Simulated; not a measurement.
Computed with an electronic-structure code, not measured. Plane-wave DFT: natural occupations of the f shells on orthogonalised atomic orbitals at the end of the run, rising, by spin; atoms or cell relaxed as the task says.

```
cell
1.0
     4.0350   -6.9888    0.0000
     8.0700    0.0000    0.0000
     4.0350   -2.3296    6.6752
Na Gd S
4 4 8
Direct
  0.0000 0.5000 0.5000
  0.5000 0.5000 0.5000
  0.0000 0.0000 0.5000
  0.5000 0.0000 0.5000
  0.5000 0.0000 0.0000
  0.0000 0.0000 0.0000
  0.5000 0.5000 0.0000
  0.0000 0.5000 0.0000
  0.2427 0.7427 0.7720
  0.7427 0.7427 0.7720
  0.2427 0.2427 0.7720
  0.7427 0.2427 0.7720
  0.7573 0.2573 0.2280
  0.2573 0.2573 0.2280
  0.7573 0.7573 0.2280
  0.2573 0.7573 0.2280
```

Starting moments (μB): Gd number 1 7.59, Gd number 2 7.59, Gd number 3 7.59, Gd number 4 7.59; others 0.

- cell charge: 0 e
- spin: collinear
- scf start: atoms
- lower state search: off
- functional: PBE
- wave cutoff: 420 eV
- k mesh: 2, 2, 2
- k shift: 0, 0, 0 mesh steps
- gaussian smearing: 0.02 eV
- task: single point

Task: How are the f shells occupied at the end?

Result: 

```json
{"shell atom": "5", "shell element": "Gd", "shell spin": "up", "shell occupation 1 (e)": "1", "shell occupation 2 (e)": "1", "shell occupation 3 (e)": "1", "shell occupation 4 (e)": "1", "shell occupation 5 (e)": "1", "shell occupation 6 (e)": "1", "shell occupation 7 (e)": "1"}
{"shell atom": "5", "shell element": "Gd", "shell spin": "down", "shell occupation 1 (e)": "0", "shell occupation 2 (e)": "0.01", "shell occupation 3 (e)": "0.01", "shell occupation 4 (e)": "0.01", "shell occupation 5 (e)": "0.03", "shell occupation 6 (e)": "0.03", "shell occupation 7 (e)": "0.04"}
{"shell atom": "6", "shell element": "Gd", "shell spin": "up", "shell occupation 1 (e)": "1", "shell occupation 2 (e)": "1", "shell occupation 3 (e)": "1", "shell occupation 4 (e)": "1", "shell occupation 5 (e)": "1", "shell occupation 6 (e)": "1", "shell occupation 7 (e)": "1"}
{"shell atom": "6", "shell element": "Gd", "shell spin": "down", "shell occupation 1 (e)": "0", "shell occupation 2 (e)": "0.01", "shell occupation 3 (e)": "0.01", "shell occupation 4 (e)": "0.01", "shell occupation 5 (e)": "0.03", "shell occupation 6 (e)": "0.03", "shell occupation 7 (e)": "0.04"}
{"shell atom": "7", "shell element": "Gd", "shell spin": "up", "shell occupation 1 (e)": "1", "shell occupation 2 (e)": "1", "shell occupation 3 (e)": "1", "shell occupation 4 (e)": "1", "shell occupation 5 (e)": "1", "shell occupation 6 (e)": "1", "shell occupation 7 (e)": "1"}
{"shell atom": "7", "shell element": "Gd", "shell spin": "down", "shell occupation 1 (e)": "0", "shell occupation 2 (e)": "0.01", "shell occupation 3 (e)": "0.01", "shell occupation 4 (e)": "0.01", "shell occupation 5 (e)": "0.03", "shell occupation 6 (e)": "0.03", "shell occupation 7 (e)": "0.04"}
{"shell atom": "8", "shell element": "Gd", "shell spin": "up", "shell occupation 1 (e)": "1", "shell occupation 2 (e)": "1", "shell occupation 3 (e)": "1", "shell occupation 4 (e)": "1", "shell occupation 5 (e)": "1", "shell occupation 6 (e)": "1", "shell occupation 7 (e)": "1"}
{"shell atom": "8", "shell element": "Gd", "shell spin": "down", "shell occupation 1 (e)": "0", "shell occupation 2 (e)": "0.01", "shell occupation 3 (e)": "0.01", "shell occupation 4 (e)": "0.01", "shell occupation 5 (e)": "0.03", "shell occupation 6 (e)": "0.03", "shell occupation 7 (e)": "0.04"}
```

Caveats: Gd without a U keeps its half-filled shell, but its 4f levels lie too near the Fermi level; occupations loosely converged; open f or d shells may hold a state above the lowest.

Run times: 4 timed runs behind this (inputs of 4 to 16 atoms) took 4.9 to 15 s of wall time each, on 8 threads of Arm Neoverse V1. For example: PBE single point (16 atoms), 6.1 s; PBE cell relaxation (2 runs, 4 atoms), 11 to 15 s each. Launch command: `dft run input.yaml --threads 8 --pin off --max-ram 14336MiB --backend cpu --events-out ev --progress --plain --runs-dir out`. Each time covers all that its run computed. The hosts were shared with other jobs. The program was a development build.
